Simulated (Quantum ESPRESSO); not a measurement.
# TePb (Fm-3m): modes at Γ and the response to a field, part 3 of 4

Aim: the zone-centre modes of TePb (Fm-3m).

Quantum ESPRESSO 7.5; DFT LDA, scalar-relativistic, plane waves, JTH PAW pseudopotentials.

So far. Step 6 (Zone-centre analysis): The rule moves no optical mode by more than 0.1 cm⁻¹. Step 7 (Modes along a direction of q (1 0 0)): The field moves one mode, from 42 to 106 cm⁻¹; the others stay.

### 9. Zone-centre response, volume × 0.94

It starts from a fresh copy of the ground state of step 8.

Input file ph.in:

```
phonons
&inputph
   prefix = 'x'
   outdir = './tmp'
   fildyn = 's.dyn'
   tr2_ph = 1.0d-18
   epsil = .true.
/
0.000000000000 0.000000000000 0.000000000000
```

The run is started by

```console
$ OMP_NUM_THREADS=1 mpirun -n 4 ph.x -nk 4 -in ph.in > ph.out
```

What it wrote:

```text
[banners, grids, parts of the stress and lines that vanish by symmetry left out]
[banner, memory and clock lines left out]
Program PHONON v.7.5

     ./tmp/x.save/

     file Te.upf: wavefunction(s)  0S 0P renormalized
     file Pb.upf: wavefunction(s)  0S 6P 0P 5D 0D renormalized

     IMPORTANT: XC functional enforced from input :
     Exchange-correlation= PW
                           (   1   4   0   0   0   0   0)
     Any further DFT definition will be discarded
     Please, verify this is what you really want

     G-vector sticks info

     negative rho (up, down):  6.213E-03 0.000E+00
     Reading collected, re-writing distributed wavefunctions in ./tmp/

     Number and degeneracy of irreps per q-point
       N         xq(1)         xq(2)         xq(3)   N irreps
       1   0.000000000   0.000000000   0.000000000       2
        3   3

     Calculation of q =    0.0000000   0.0000000   0.0000000

     phonons

     bravais-lattice index     =            0
     lattice parameter (alat)  =       8.3498  a.u.
     unit-cell volume          =     411.6328 (a.u.)^3
     number of atoms/cell      =            2
     number of atomic types    =            2
     kinetic-energy cut-off    =      50.0000  Ry
     charge density cut-off    =     400.0000  Ry
     convergence threshold     =      1.0E-18
     beta                      =       0.7000
     number of iterations used =            4
     Exchange-correlation= PW
                           (   1   4   0   0   0   0   0)

     celldm(1)=    8.34978  celldm(2)=    0.00000  celldm(3)=    0.00000
     celldm(4)=    0.00000  celldm(5)=    0.00000  celldm(6)=    0.00000

     crystal axes: (cart. coord. in units of alat)
               a(1) = ( -0.7071  0.0000  0.7071 )
               a(2) = (  0.0000  0.7071  0.7071 )
               a(3) = ( -0.7071  0.7071  0.0000 )

     reciprocal axes: (cart. coord. in units 2 pi/alat)
               b(1) = ( -0.7071 -0.7071  0.7071 )
               b(2) = (  0.7071  0.7071  0.7071 )
               b(3) = ( -0.7071  0.7071 -0.7071 )

     Atoms inside the unit cell:

     Cartesian axes

     site n.  atom      mass           positions (alat units)
        1  Te    127.6000   tau(    1) = (   -0.70711    0.70711    0.70711  )
        2  Pb    207.2000   tau(    2) = (    0.00000    0.00000    0.00000  )

     Computing dynamical matrix for
                    q = (   0.0000000   0.0000000   0.0000000 )

     49 Sym.Ops. (with q -> -q+G )

     G cutoff =  706.3992  (  55657 G-vectors)     FFT grid: ( 54, 54, 54)
     G cutoff =  353.1996  (  19603 G-vectors)  smooth grid: ( 40, 40, 40)
     number of k points=    29
                       cart. coord. in units 2pi/alat
        k(    1) = (   0.0000000   0.0000000   0.0000000), wk =   0.0039062
        k(    2) = (  -0.0883883   0.0883883  -0.0883883), wk =   0.0312500
        k(    3) = (  -0.1767767   0.1767767  -0.1767767), wk =   0.0312500
        [... further k-points left out ...]

     PseudoPot. # 1 for Te read from file:
     ./pseudo/Te.upf
     Pseudo is Projector augmented-wave + core cor, Zval =  6.0
     Shape of augmentation charge: SINC**2
     Using radial grid of 1093 points,  4 beta functions with:
                l(1) =   0
                l(2) =   0
                l(3) =   1
                l(4) =   1
     Q(r) pseudized with 0 coefficients

     PseudoPot. # 2 for Pb read from file:
     ./pseudo/Pb.upf
     Pseudo is Projector augmented-wave + core cor, Zval = 14.0
     Shape of augmentation charge: BESSEL
     Using radial grid of 1130 points,  6 beta functions with:
                l(1) =   0
                l(2) =   0
                l(3) =   1
                l(4) =   1
                l(5) =   2
                l(6) =   2
     Q(r) pseudized with 0 coefficients

     Mode symmetry, O_h (m-3m)  point group:

     Electric field:
     Dielectric constant
     Born effective charges as d Force / d E

     Atomic displacements:
     There are    2 irreducible representations

     Representation     1      3 modes -  To be done

     Representation     2      3 modes -  To be done

     Alpha used in Ewald sum =   2.8000

     negative rho (up, down):  6.213E-03 0.000E+00

     Electric Fields Calculation

      iter #   1   av.it.:   8.9
      thresh= 1.000E-02 alpha_mix =  0.700 |ddv_scf|^2 =  1.740E-07

      iter #   2   av.it.:  17.1
      thresh= 4.172E-05 alpha_mix =  0.700 |ddv_scf|^2 =  5.681E-09

      iter #   3   av.it.:  17.1
      thresh= 7.537E-06 alpha_mix =  0.700 |ddv_scf|^2 =  1.739E-10

      iter #   4   av.it.:  17.1
      thresh= 1.319E-06 alpha_mix =  0.700 |ddv_scf|^2 =  1.786E-11

      iter #   5   av.it.:  16.9
      thresh= 4.226E-07 alpha_mix =  0.700 |ddv_scf|^2 =  2.390E-13

      iter #   6   av.it.:  16.4
      thresh= 4.888E-08 alpha_mix =  0.700 |ddv_scf|^2 =  1.686E-16

      iter #   7   av.it.:  16.6
      thresh= 1.299E-09 alpha_mix =  0.700 |ddv_scf|^2 =  1.231E-17

      iter #   8   av.it.:  16.9
      thresh= 3.509E-10 alpha_mix =  0.700 |ddv_scf|^2 =  1.569E-20

     End of electric fields calculation

          Dielectric constant in cartesian axis

          (      46.306747760      -0.000000000      -0.000000000 )
          (       0.000000000      46.306747760       0.000000000 )
          (       0.000000000       0.000000000      46.306747760 )

          Effective charges (d Force / dE) in cartesian axis without acoustic sum rule applied (asr)

           atom    1  Te    Mean Z*:       -6.03126
      Ex  (       -6.03126        0.00000        0.00000 )
      Ey  (        0.00000       -6.03126       -0.00000 )
      Ez  (        0.00000       -0.00000       -6.03126 )
           atom    2  Pb    Mean Z*:        5.86667
      Ex  (        5.86667       -0.00000       -0.00000 )
      Ey  (       -0.00000        5.86667       -0.00000 )
      Ez  (       -0.00000        0.00000        5.86667 )

          Effective charges Sum: Mean:       -0.16459
             -0.16459        0.00000        0.00000
              0.00000       -0.16459       -0.00000
             -0.00000       -0.00000       -0.16459

          Effective charges (d Force / dE) in cartesian axis with asr applied:
           atom    1  Te    Mean Z*:       -5.94897
      E*x (       -5.94897        0.00000        0.00000 )
      E*y (        0.00000       -5.94897       -0.00000 )
      E*z (        0.00000       -0.00000       -5.94897 )
           atom    2  Pb    Mean Z*:        5.94897
      E*x (        5.94897       -0.00000       -0.00000 )
      E*y (       -0.00000        5.94897        0.00000 )
      E*z (       -0.00000        0.00000        5.94897 )

     Representation #   1 modes #   1   2   3

     Self-consistent Calculation

      iter #   1   av.it.:  10.5
      thresh= 1.000E-02 alpha_mix =  0.700 |ddv_scf|^2 =  8.921E-07

      iter #   2   av.it.:  17.5
      thresh= 9.445E-05 alpha_mix =  0.700 |ddv_scf|^2 =  1.247E-07

      iter #   3   av.it.:  17.3
      thresh= 3.531E-05 alpha_mix =  0.700 |ddv_scf|^2 =  5.654E-10

      iter #   4   av.it.:  16.8
      thresh= 2.378E-06 alpha_mix =  0.700 |ddv_scf|^2 =  2.366E-11

      iter #   5   av.it.:  17.0
      thresh= 4.864E-07 alpha_mix =  0.700 |ddv_scf|^2 =  1.157E-13

      iter #   6   av.it.:  17.5
      thresh= 3.402E-08 alpha_mix =  0.700 |ddv_scf|^2 =  4.795E-16

      iter #   7   av.it.:  15.9
      thresh= 2.190E-09 alpha_mix =  0.700 |ddv_scf|^2 =  2.846E-17

      iter #   8   av.it.:  16.8
      thresh= 5.334E-10 alpha_mix =  0.700 |ddv_scf|^2 =  6.608E-21

     End of self-consistent calculation

     Convergence has been achieved

     Representation #   2 modes #   4   5   6

     Self-consistent Calculation

      iter #   1   av.it.:   6.2
      thresh= 1.000E-02 alpha_mix =  0.700 |ddv_scf|^2 =  1.664E-08

      iter #   2   av.it.:  17.0
      thresh= 1.290E-05 alpha_mix =  0.700 |ddv_scf|^2 =  1.994E-09

      iter #   3   av.it.:  17.1
      thresh= 4.465E-06 alpha_mix =  0.700 |ddv_scf|^2 =  2.688E-11

      iter #   4   av.it.:  17.3
      thresh= 5.184E-07 alpha_mix =  0.700 |ddv_scf|^2 =  3.103E-13

      iter #   5   av.it.:  17.5
      thresh= 5.570E-08 alpha_mix =  0.700 |ddv_scf|^2 =  7.414E-15

      iter #   6   av.it.:  17.4
      thresh= 8.611E-09 alpha_mix =  0.700 |ddv_scf|^2 =  2.296E-17

      iter #   7   av.it.:  17.0
      thresh= 4.792E-10 alpha_mix =  0.700 |ddv_scf|^2 =  9.997E-19

     End of self-consistent calculation

     Convergence has been achieved

     Number of q in the star =    1
     List of q in the star:
          1   0.000000000   0.000000000   0.000000000

          Dielectric constant in cartesian axis

          (      46.306747760      -0.000000000      -0.000000000 )
          (       0.000000000      46.306747760       0.000000000 )
          (       0.000000000       0.000000000      46.306747760 )

          Effective charges (d Force / dE) in cartesian axis without acoustic sum rule applied (asr)

           atom    1  Te    Mean Z*:       -6.03126
      Ex  (       -6.03126        0.00000        0.00000 )
      Ey  (        0.00000       -6.03126       -0.00000 )
      Ez  (        0.00000       -0.00000       -6.03126 )
           atom    2  Pb    Mean Z*:        5.86667
      Ex  (        5.86667       -0.00000       -0.00000 )
      Ey  (       -0.00000        5.86667       -0.00000 )
      Ez  (       -0.00000        0.00000        5.86667 )

          Effective charges Sum: Mean:       -0.16459
             -0.16459        0.00000        0.00000
              0.00000       -0.16459       -0.00000
             -0.00000       -0.00000       -0.16459

          Effective charges (d Force / dE) in cartesian axis with asr applied:
           atom    1  Te    Mean Z*:       -5.94897
      E*x (       -5.94897        0.00000        0.00000 )
      E*y (        0.00000       -5.94897       -0.00000 )
      E*z (        0.00000       -0.00000       -5.94897 )
           atom    2  Pb    Mean Z*:        5.94897
      E*x (        5.94897       -0.00000       -0.00000 )
      E*y (       -0.00000        5.94897        0.00000 )
      E*z (       -0.00000        0.00000        5.94897 )

     Diagonalizing the dynamical matrix

     q = (    0.000000000   0.000000000   0.000000000 )

 **************************************************************************
     freq (    1) =       0.014737 [THz] =       0.491564 [cm-1]
     freq (    2) =       0.014737 [THz] =       0.491564 [cm-1]
     freq (    3) =       0.014737 [THz] =       0.491564 [cm-1]
     freq (    4) =       1.907899 [THz] =      63.640648 [cm-1]
     freq (    5) =       1.907899 [THz] =      63.640648 [cm-1]
     freq (    6) =       1.907899 [THz] =      63.640648 [cm-1]
 **************************************************************************

     Mode symmetry, O_h (m-3m)  point group:

     freq (   1-   3) =          0.5  [cm-1]   --> T_1u G_15  G_4- I
     freq (   4-   6) =         63.6  [cm-1]   --> T_1u G_15  G_4- I
```

Elapsed: 2.8 min, on 4 MPI ranks of Arm Neoverse V1, shared host; 11 min of CPU time.

Read from the output:

```yaml
miss_of_the_charge_sum_rule: 0.1646 e
largest_acoustic_frequency_at_the_zone_centre_before_the_sum_rule: 0.49 cm⁻¹
highest_optical_zone_centre_mode_no_lo_to_term: 63.64 cm⁻¹
lowest_optical_zone_centre_mode: 63.64 cm⁻¹
mean_high_frequency_dielectric_constant: 46.31
largest_born_charge_in_size_third_of_the_trace: 6.031 e
```

Born charge (rows field, columns displacement), before the sum rule (e), principal values of the symmetric part by kind of site:

```
atom  atoms with these values    low  middle   high   mean
 Te1                        1  -6.03   -6.03  -6.03  -6.03
 Pb2                        1   5.87    5.87   5.87   5.87
```

In full for Pb2:

```
5.87 0.00 0.00
0.00 5.87 0.00
0.00 0.00 5.87
```

High-frequency dielectric tensor:

```
46.31  0.00  0.00
 0.00 46.31  0.00
 0.00  0.00 46.31
```

The highest optical mode without the LO-TO term lies at 63.6 cm⁻¹.

### 10. Self-consistent run for the response, volume × 0.97

Input file scf.in:

```
&control
   calculation = 'scf'
   prefix = 'x'
   outdir = './tmp'
   pseudo_dir = './pseudo'
   tprnfor = .true.
   tstress = .true.
/
&system
   ibrav = 0
   nat = 2
   ntyp = 2
   ecutwfc = 50.0
   ecutrho = 400.0
   occupations = 'fixed'
   nbnd = 12
/
&electrons
   conv_thr = 1.0d-12
   mixing_beta = 0.7
   electron_maxstep = 100
/
ATOMIC_SPECIES
 Te    127.6000  Te.upf
 Pb    207.2000  Pb.upf
CELL_PARAMETERS angstrom
    -3.157250768    0.000000000    3.157250768
     0.000000000    3.157250768    3.157250768
    -3.157250768    3.157250768    0.000000000
ATOMIC_POSITIONS crystal
 Te     0.500000000   0.500000000   0.500000000
 Pb     0.000000000   0.000000000   0.000000000
K_POINTS automatic
 8 8 8 0 0 0
```

The run is started by

```console
$ OMP_NUM_THREADS=1 mpirun -n 4 pw.x -nk 4 -in scf.in > scf.out
```

What it wrote:

```text
[banners, grids, parts of the stress and lines that vanish by symmetry left out]
[banner, memory and clock lines left out]
Program PWSCF v.7.5

[...]
kinetic-energy cutoff     =      50.0000  Ry
     charge density cutoff     =     400.0000  Ry
     scf convergence threshold =      1.0E-12
[...]
Exchange-correlation= SLA PW NOGX NOGC
                           (   1   4   0   0   0   0   0)
[...]
48 Sym. Ops., with inversion, found
[...]
number of k points=    29
[...]
End of self-consistent calculation
[...]
highest occupied, lowest unoccupied level (ev):     7.8085    8.2772
!    total energy              =   -1199.55468259 Ry
[...]
convergence has been achieved in  15 iterations
[...]
atom    1 type  1   force =     0.00000000    0.00000000   -0.00000000
     atom    2 type  2   force =    -0.00000000   -0.00000000    0.00000000
     Total force =     0.000000     Total SCF correction =     0.000000
[...]
total   stress  (Ry/bohr**3)                   (kbar)     P=       14.32
[...]
XML data file, charge density, pseudopotentials, collected wavefunctions
```

Elapsed: 12 s, on 4 MPI ranks; 49 s of CPU time.

This step gave:

| Property | Result |
| --- | --- |
| volume per atom | 31.47 Å³ |
| pressure | 1.432 GPa |
| gap on the k-mesh | 0.4687 eV |

### 11. Linear response at Γ, volume × 0.97

It starts from a fresh copy of the ground state of step 10.

ph.in is that of step 9.

The run is started by

```console
$ OMP_NUM_THREADS=1 mpirun -n 4 ph.x -nk 4 -in ph.in > ph.out
```

What it wrote:

```text
[banners, grids, parts of the stress and lines that vanish by symmetry left out]
[banner, memory and clock lines left out]
Program PHONON v.7.5

[...]
Exchange-correlation= PW
                           (   1   4   0   0   0   0   0)
[...]
kinetic-energy cut-off    =      50.0000  Ry
     charge density cut-off    =     400.0000  Ry
     convergence threshold     =      1.0E-18
[...]
Exchange-correlation= PW
                           (   1   4   0   0   0   0   0)
[...]
q = (   0.0000000   0.0000000   0.0000000 )
     49 Sym.Ops. (with q -> -q+G )
     G cutoff =  721.3502  (  57121 G-vectors)     FFT grid: ( 54, 54, 54)
     G cutoff =  360.6751  (  20179 G-vectors)  smooth grid: ( 40, 40, 40)
     number of k points=    29
[...]
Mode symmetry, O_h (m-3m)  point group:
[...]
Dielectric constant
[...]
End of electric fields calculation
          Dielectric constant in cartesian axis
[...]
Ey  (       -0.00000       -6.02663        0.00000 )
      Ez  (       -0.00000        0.00000       -6.02663 )
           atom    2  Pb    Mean Z*:        5.90239
      Ex  (        5.90239       -0.00000        0.00000 )
      Ey  (       -0.00000        5.90239       -0.00000 )
      Ez  (        0.00000       -0.00000        5.90239 )
          Effective charges Sum: Mean:       -0.12423
[...]
Effective charges (d Force / dE) in cartesian axis with asr applied:
           atom    1  Te    Mean Z*:       -5.96451
[...]
atom    2  Pb    Mean Z*:        5.96451
[...]
q = (    0.000000000   0.000000000   0.000000000 )
[...]
freq (    1) =       0.018866 [THz] =       0.629289 [cm-1]
     freq (    2) =       0.018866 [THz] =       0.629289 [cm-1]
     freq (    3) =       0.018866 [THz] =       0.629289 [cm-1]
     freq (    4) =       1.600844 [THz] =      53.398401 [cm-1]
     freq (    5) =       1.600844 [THz] =      53.398401 [cm-1]
     freq (    6) =       1.600844 [THz] =      53.398401 [cm-1]
[...]
Mode symmetry, O_h (m-3m)  point group:
     freq (   1-   3) =          0.6  [cm-1]   --> T_1u G_15  G_4- I
     freq (   4-   6) =         53.4  [cm-1]   --> T_1u G_15  G_4- I
```

Elapsed: 2.9 min, on 4 MPI ranks; 12 min of CPU time.

Numbers from this step:

```yaml
miss_of_the_charge_sum_rule: 0.1242 e
largest_acoustic_frequency_at_the_zone_centre_before_the_sum_rule: 0.63 cm⁻¹
highest_optical_zone_centre_mode_no_lo_to_term: 53.4 cm⁻¹
lowest_optical_zone_centre_mode: 53.4 cm⁻¹
mean_high_frequency_dielectric_constant: 39.81
largest_born_charge_in_size_third_of_the_trace: 6.027 e
```

Born charge (rows field, columns displacement), before the sum rule (e), principal values of the symmetric part by kind of site:

| atom | atoms with these values | low | middle | high | mean |
| --- | --- | --- | --- | --- | --- |
| Te1 | 1 | -6.03 | -6.03 | -6.03 | -6.03 |
| Pb2 | 1 | 5.90 | 5.90 | 5.90 | 5.90 |

In full for Pb2:

```
5.90 0.00 0.00
0.00 5.90 0.00
0.00 0.00 5.90
```

The highest optical mode without the LO-TO term lies at 53.4 cm⁻¹, -10.2 from the run before.

### 12. Ground state, volume × 1.03

scf.in: that of step 10 with these lines changed.

```diff
@@ -26,5 +26,5 @@
 CELL_PARAMETERS angstrom
-    -3.157250768    0.000000000    3.157250768
-     0.000000000    3.157250768    3.157250768
-    -3.157250768    3.157250768    0.000000000
+    -3.221050801    0.000000000    3.221050801
+     0.000000000    3.221050801    3.221050801
+    -3.221050801    3.221050801    0.000000000
 ATOMIC_POSITIONS crystal
```

The run is started by

```console
$ OMP_NUM_THREADS=1 mpirun -n 4 pw.x -nk 4 -in scf.in > scf.out
```

What it wrote:

```text
[banners, grids, parts of the stress and lines that vanish by symmetry left out]
[banner, memory and clock lines left out]
Program PWSCF v.7.5

[...]
kinetic-energy cutoff     =      50.0000  Ry
     charge density cutoff     =     400.0000  Ry
     scf convergence threshold =      1.0E-12
[...]
Exchange-correlation= SLA PW NOGX NOGC
                           (   1   4   0   0   0   0   0)
[...]
48 Sym. Ops., with inversion, found
[...]
number of k points=    29
[...]
End of self-consistent calculation
[...]
highest occupied, lowest unoccupied level (ev):     6.8858    7.4964
!    total energy              =   -1199.55480321 Ry
[...]
convergence has been achieved in  16 iterations
[...]
atom    1 type  1   force =     0.00000000   -0.00000000    0.00000000
     atom    2 type  2   force =    -0.00000000   -0.00000000    0.00000000
     Total force =     0.000000     Total SCF correction =     0.000000
[...]
total   stress  (Ry/bohr**3)                   (kbar)     P=      -15.17
[...]
XML data file, charge density, pseudopotentials, collected wavefunctions
```

Elapsed: 13 s, on 4 MPI ranks; 53 s of CPU time.

Numbers from this step:

* volume per atom: 33.42 Å³
* pressure: -1.517 GPa
* gap on the k-mesh: 0.6106 eV

(Continued in part 4 of 4.)

[Host names and launcher messages were left out of these logs when they were recorded.]

[Logs are printed without paths, hosts, clocks, repeated set-up lines and the standing remarks that a program may print on its own settings, such as how far it seeks lower states.]

[Hosts, paths, dates, database ids (printed as entryN), source tags and the programs' standing remarks are cut or masked in the printed files.]
